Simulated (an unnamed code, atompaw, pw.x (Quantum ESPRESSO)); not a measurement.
## Equation-of-state test of one PAW (atompaw) potential (gold)

```json
{"Element": "Au (Z = 79)", "Generator": "atompaw 4.2.0.5", "Type": "PAW", "Functional": "PBE", "Relativity": "scalar-relativistic", "Frozen core": "[Kr] 4d10 4f14", "Valence charge": "19", "Reference configuration": "5s2 5p6 5d10 6s1 6p0", "Partial waves": "5s (bound): rc 1.45 bohr; 6s (bound): rc 1.65 bohr; 5p (bound): rc 2.00 bohr; 6p (bound, empty): rc 1.50 bohr; 5d (bound): rc 2.00 bohr; 5d channel at 0.75 Ry: rc 2.00 bohr", "Local potential": "ultrasoft scheme with l = 3 at -0.5 Ry, radius 1.70 bohr", "Core correction": "smooth core density matched at 1.95 bohr", "Augmentation charge": "sinc compensation charge, radius 1.55 bohr; PAW radius 2.00 bohr; waves and projectors: custom polynom vanderbiltortho"}
```

Atomic tests: cutoffs needed: 40 Ry and 60 Ry (the cutoffs (Ry, on a coarse ladder) from which the occupation-weighted sum of valence levels, in a spherical-Bessel basis at the reference potential, stays within 10 and 1 mRy of its value at 400 Ry); ghost test: no extra level below or beside the all-electron valence levels (s, p, d, f tested) (spherical-Bessel basis up to 400 Ry, 20 bohr box); lowest eigenvalue of the overlap operator: 0.55 (s channel).

Crystal test: sc Au in pw.x 7.5, no spin, 12³ k-points, Fermi–Dirac smearing 0.01 Ry, cutoffs 75/750 Ry. The reference is all-electron LAPW (unnamed code) with the same functional, mesh and smearing; V0 and B0 come from Birch–Murnaghan fits to the pressures at five volumes. Errors are pseudo minus all-electron; Δ is the rms difference of the E(V) curves that follow from these fits, minima aligned, over ±6 % about the mean V0. Mesh and smearing are coarse, so the numbers serve the comparison and aren't converged zero-temperature values; the lattice is a test structure that the element need not adopt.

```csv
V (Å³/atom),P all-electron (GPa),P pseudo (GPa)
19.753,5.83,5.55
20.273,2.51,2.25
20.793,-0.30,-0.54
21.313,-2.67,-2.89
21.833,-4.67,-4.88
```

All-electron: a0 = 2.747 Å (V0 = 20.73 Å³/atom), B0 = 104.8 GPa.

Pseudopotential: mean pressure error (GPa): -0.24; a0 (Å): 2.745; a0 error (%): -0.08; B0 error (%): +0.7; Δ (meV/atom): 1.1.

Task: At the middle volume, how do free energy and pressure move when the wave cutoff is lowered (ecutrho held at 750 Ry)?

Result:

| cutoff (Ry) | shift of F (meV/atom) | shift of P (GPa) |
| --- | --- | --- |
| 34 | +189.5 | -5.19 |
| 45 | +30.4 | -0.67 |
| 60 | +7.0 | -0.28 |

The run at the middle volume (84 k-points, 8 iterations) took about 24 s on one core of a shared host (Intel(R) Xeon(R) Platinum 8559C, 192 threads, 1488 GiB, load 80).
